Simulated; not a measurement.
# Mo₂N at a changed volume — electric field gradients

The cell is an entry of the Crystallography Open Database (COD), relaxed with PBE at fixed cell and then changed (volume scaled by 0.98, ions relaxed).

Space group I4_1/amd:1 (No. 141); a = 4.1718, c = 7.9463 Å.

```csv
site,Wyckoff,site symmetry,x,y,z
Mo,8e,2mm.,0.0000,0.0000,0.2615
N,4a,-4m2,0.0000,0.0000,0.0000
```

One atom of each set is listed; the run and its k-mesh use a cell of 6 atoms with edges of 4.95, 4.95, 4.95 Å.

Level of theory: DFT, PBE, plane waves and PAW, scalar-relativistic, 420 eV cutoff, Γ-centred 16×16×16 k-points, Fermi–Dirac smearing 0.05 eV.

C_Q = eQV_zz/h, which is 24.18 MHz for Q = 1 b and V_zz = 10²¹ V/m²; η = (V_xx − V_yy)/V_zz. ν_Q = 3|C_Q|/[2I(2I − 1)].

⁹⁵Mo: I = 5/2, Q = -22.00 mb; 14N: I = 1, Q = 20.44 mb. Nuclear quadrupole moments: year-2017 set (Pyykkö).

Q: What field gradients does the calculation give at each kind of site?

A: 

```csv
site,atoms,first shell,C_Q (MHz),η,ν_Q (MHz)
Mo,4,3 N at 2.08–2.09 Å,2.37,0.56,0.356
N,2,6 Mo at 2.08–2.09 Å,0.700,0.00,1.05
```

An axis of threefold or higher order runs through N, so V_zz lies along it and η is zero. At Mo V_zz stands upright on the plane through its three neighbours (within 1°).

The run finds no gap above 0.1 eV (a metal, or nearly one), so the gradients can move by 10 % or more with the k-mesh. Without spin–orbit coupling (the program notes it for Mo) the gradients can shift by some per cent, and by up to a factor of two, as the program warns. At this changed cell the PBE pressure is 17 GPa.

The run behind this (6 atoms in its input) took 86 s of wall time on one thread of Intel Xeon 6975P-C (Granite Rapids), with a peak memory of 1.1 GiB. Launch command: `dft run input.yaml --threads 1 --pin off --max-ram 3072MiB --backend cpu --events-out ev --progress --plain --runs-dir out`. The host was shared, so the time is rough. The program was a development build.
